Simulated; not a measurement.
Theory: DFT PBE, scalar-relativistic, plane waves, PAW. Cutoff 420 eV, Γ-centred meshes of about 0.25 Å⁻¹ or finer for metals and 0.3 Å⁻¹ for insulators (2π included), Gaussian smearing. No spin polarisation.

All energies are static (0 K, no zero-point motion).

Compare these two cells of InSb2As3, each relaxed at this level.

A. Space group P3m1 (No. 156), trigonal, a = 4.138 Å, c = 11.219 Å. Around In lie 3 As at 2.60 Å; Sb on its first site has 3 As at 2.78 Å; around Sb on its second site lie 3 As at 2.79 Å; around As on its first site lie 3 In at 2.60 Å; As on its second site is surrounded by 3 Sb at 2.79 Å and 3 As at 3.13 Å; 1 more site not described.

B. Space group P3m1 (No. 156), trigonal, a = 4.839 Å, c = 9.013 Å. In is surrounded by 4 As at 2.73–2.85 Å; Sb on its first site is surrounded by 3 As at 2.80 Å and 1 Sb at 2.90 Å; Sb on its second site has 3 As at 2.80 Å and 1 Sb at 2.90 Å; As on its first site is surrounded by 1 As at 2.48 Å and 3 In at 2.85 Å; around As on its second site lie 1 As at 2.48 Å and 3 Sb at 2.80 Å; 1 more site not described.

Task: Which would you expect to be lower, and how large is the difference?

Result: B is lower, by 32 meV/atom. A has space group P3m1 (No. 156), 27.7 Å³/atom and no gap on its mesh; B has space group P3m1 (No. 156), 30.5 Å³/atom and no gap. Counting As atoms around In and Sb (those within 1.25 times the shortest such distance or 1.15 times the sum of covalent radii), A has In 3, Sb 3 and B has In 4, Sb 3. B holds Sb–Sb pairs (shortest 2.90 Å) and As–As pairs (shortest 2.48 Å); in A the shortest Sb–Sb distance is 4.14 Å and the shortest As–As distance is 3.13 Å. Even the lower one lies +0.05 eV/atom against the reference forms of the elements (uncorrected), so neither is stable at this level. Both come from trial cells of a structure search, whose lowest cell (Cm, 26.0 Å³/atom) lies 61 meV/atom below the lower of the two.

Weakly bound directions are ill-defined at this level, which has no dispersion term (P3m1 at 27.7 Å³/atom), and this can change margins and order among such cells. These runs have no spin–orbit coupling, which can matter for Sb. Cells relaxed within their symmetry can be saddle points. Some candidate types were left out of the draw beforehand, so a known form may be missing.

Run times: 3 of the runs behind this (PBE cell relaxation; inputs of 6 atoms) took 82 s to 3.6 min of wall time each, on 1 to 4 threads of Intel Xeon Platinum 8488C (Sapphire Rapids). Launch command of the longest: `dft run input.yaml --threads 1 --pin off --max-ram 2560MiB --backend cpu --events-out ev --progress --plain --runs-dir out`. The hosts were shared, so the times are rough. The program was a development build.
